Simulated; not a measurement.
# Calculated with an electronic-structure code: VO, relaxation

input.yaml:

```yaml
crystal:
  lattice:
    - [4.4383265, 2.21916325, 2.21916325]
    - [2.21916325, 4.4383265, 2.21916325]
    - [2.21916325, 2.21916325, 4.4383265]
  atoms:
    - { symbol: V, position: [0.0, 0.0, 0.0], spin: 3.0 }
    - { symbol: V, position: [0.5, 0.5, 0.5], spin: -3.0 }
    - { symbol: O, position: [0.25, 0.25, 0.25] }
    - { symbol: O, position: [0.75, 0.75, 0.75] }
kpoints:
  mp_grid: { grid: [7, 7, 7], shift: [0, 0, 0] }
magnetization:
  spin_polarized: true
scf:
  occupations: { method: gaussian, width: 0.0219 }
  lower_state_search: "off"
hamiltonian:
  pseudopotentials: { kind: paw }
  xc: pbe
  hubbard:
    projectors: all-electron-ortho-atomic
    sites: [{ species: V, l: d, u_eff: 2.1 }]
basis:
  ecutwfc: 420
  fft_grid_basis: typed
relax:
  max_steps: 40
  cell: { p_target: 0.0 }
  f_tol: 0.03
output:
  forces: true
  stress: true
  eigenvalues: true
  bader: true
  populations: true
  elf: true
  write_potential: true
  volumetric_format: npy
  dos:
    e_range: [-12, 8]
    de: 0.05
    projected: { site_lists: { O: [O], V: [V] } }
checkpoint:
  read: saved_state
```

Run with:

```bash
dft run input.yaml --threads 2 --pin off --max-ram 4096MiB --backend cpu --events-out ev --progress --plain --runs-dir out
```

Origin of the cell: a known structure type with other elements, at an estimated volume, so it need not be a known compound.

The saved state is a converged single point of the same cell, with its larger moments on V1 up, V2 down.

Steps («new basis» is an SCF on plane waves selected anew at the same cell):

```
step  ΔF (meV/atom)  max force component (eV/Å)  P (GPa)  volume (Å³)  SCF iterations   step was
   1            0.0                       0.000    -5.74        43.71               8   accepted
   2          -29.4                       0.000    -3.52        42.61               9   accepted
   3          -36.1                       0.000     1.62        41.05               9   accepted
   4          -36.1                       0.000    -0.21        41.48               5   accepted
   5          -36.1                       0.000    -0.01        41.44               4   accepted
   6          -35.3                       0.000    -0.15        41.44               8  new basis
   7          -35.4                       0.000    -0.01        41.38               5   accepted
   8          -35.4                       0.000    -0.02        41.38               7  new basis
```

Before:

Space group Fm-3m (No. 225); the run's cell has a = 5.436 Å, b = 5.436 Å, c = 5.436 Å, α = 33.56°, β = 33.56°, γ = 33.56°. Shortest distances: O–V 2.22 Å, O–O 3.14 Å, V–V 3.14 Å.

After:

Space group R-3m (No. 166); the run's cell has a = 5.060 Å, b = 5.060 Å, c = 5.060 Å, α = 36.67°, β = 36.67°, γ = 36.67°. Shortest distances: O–V 2.18 Å, O–O 2.99 Å, V–V 2.99 Å.

```
CELL_PARAMETERS angstrom
4.22288 1.97171 1.97171
1.97171 4.22288 1.97171
1.97171 1.97171 4.22288
ATOMIC_POSITIONS crystal
V 0.00000 0.00000 0.00000
V 0.50000 0.50000 0.50000
O 0.25000 0.25000 0.25000
O 0.75000 0.75000 0.75000
```

- Free energy lowered by: 35.4 meV/atom
- Volume change: -5.33 %
- Final pressure: -0.02 GPa
- Relaxation steps listed: 8
- Site moments at the end (small spheres, which read low): V1 +2.2, V2 -2.2 μB
- Total moment: 0.00 μB

Caveats: the magnetic state was chosen at the start cell and may not be the lowest after relaxing; the relaxation held the start's symmetry, so the end may be a saddle point.

The run took 27 s on 2 threads of Intel(R) Xeon(R) 6975P-C (Granite Rapids), with other jobs on the host, peak memory 0.55 GiB, from a saved density.
